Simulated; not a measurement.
## One slab under several functionals: fcc Pd (100), 5 layers

All-electron LAPW, scalar-relativistic, no spin–orbit coupling; no spin polarisation. Each functional has its own bulk lattice constant and relaxed 1×1 slab, with 16 to 20 Å of vacuum and a dipole correction.

```tsv
functional	area (Å²)	γ (J/m²)	Φ (eV)	Δd12 (%)
LDA	7.37	2.14	5.50	-1.8
PBEsol	7.52	1.93	5.22	-1.7
PBE	7.78	?	?	-1.6
r²SCAN	7.65	1.74	5.06	-1.4
```

Question: What belongs in the row "PBE", column "Φ (eV)"?

Answer: 5.11.

Question: Fill in "γ (J/m²)" for the row "PBE".

Answer: 1.54.

Time and hardware: 12 timed runs behind this took 12 s to 3.6 min of wall time each (median 1.7 min), on 2 threads of various Arm Neoverse and Intel Xeon processors. Shared hosts; development build.
